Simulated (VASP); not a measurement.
Runs of VASP 6.6.1 on CrF2. Symmetry: C2/m, No. 12, monoclinic system. The conventional cell has a = 5.364 Å, b = 3.288 Å, c = 3.782 Å, α = 90.00°, β = 90.04°, γ = 90.00°. Cr (site symmetry 2/m) is surrounded by 6 F at 2.00 to 2.22 Å. F (site symmetry m) is surrounded by 3 Cr at 2.00 to 2.22 Å. The cell comes from a database or a generator and needn't be the stable form of this composition.

```tsv
level	spin	U	k mesh	supercell matrix	gap on the mesh (eV)	pressure (GPa)	moment (μB)	largest force (eV/Å)
PBE+U	collinear, antiferromagnetic start	Cr d U = 6 eV	4 × 6 × 5	[1, 1, 0, -1, 1, 0, 0, 0, 1]	3.29	(c)	0.00	1.20
PBEsol+U	collinear, antiferromagnetic start	Cr d U = 7 eV	7 × 7 × 3	[1, 0, 0, 0, 1, 0, 0, 0, 2]	3.34	8.2	0.00	1.29
PBEsol+U	collinear, ferrimagnetic start	Cr d U = 2 eV	4 × 6 × 5	[1, 1, 0, -1, 1, 0, 0, 0, 1]	(a)	3.0	0.00	1.41
PBE+U	collinear, ferrimagnetic start	Cr d U = 6 eV	7 × 7 × 3	[1, 0, 0, 0, 1, 0, 0, 0, 2]	2.58	14.6	0.00	2.04
PBEsol+U	collinear, antiferromagnetic start	Cr d U = 2 eV	6 × 6 × 4	[0, 1, 1, 1, 0, 1, 1, 1, 0]	(b)	3.0	0.00	1.41
PBEsol+U	collinear, ferrimagnetic start	Cr d U = 7 eV	6 × 6 × 4	[0, 1, 1, 1, 0, 1, 1, 1, 0]	3.28	7.9	0.00	1.27
PBE+U	collinear, ferrimagnetic start	Cr d U = 2 eV	6 × 6 × 4	[0, 1, 1, 1, 0, 1, 1, 1, 0]	0.98	9.0	0.00	1.31
```

Alike in all rows: task single point; potentials or basis VASP PAW PBE potentials, release 64 (Cr_pv, F); cell as given; cutoff (eV) 520; smearing gaussian 0.05 eV.

Estimate the missing entries.

(a) 1.13; (b) 0.81; (c) 13.0.

Caveats: an odd mesh through Γ misses points on the zone boundary, where band edges often lie (some runs); the PAW data sets were made with another functional, which shifts forces and pressure a little (some runs); forces of over 1 eV/Å show positions far from the minimum, so gaps and moduli don't describe the material at rest (some runs).

Not every run made on this cell is shown here.

Wall-clock times with 6 atoms in the input: PBE+U single point (3 runs), 1.7 to 4.4 min each on one MPI rank of AMD EPYC 9R45 (Zen 5); PBEsol+U single point (4 runs), 7.3 to 14 min each on one MPI rank of AMD EPYC 7R43 (Zen 3). Launch command: `mpirun -np 1 vasp_std > vasp.out`. Each time covers all that its run computed. The hosts were shared, so the times are rough.
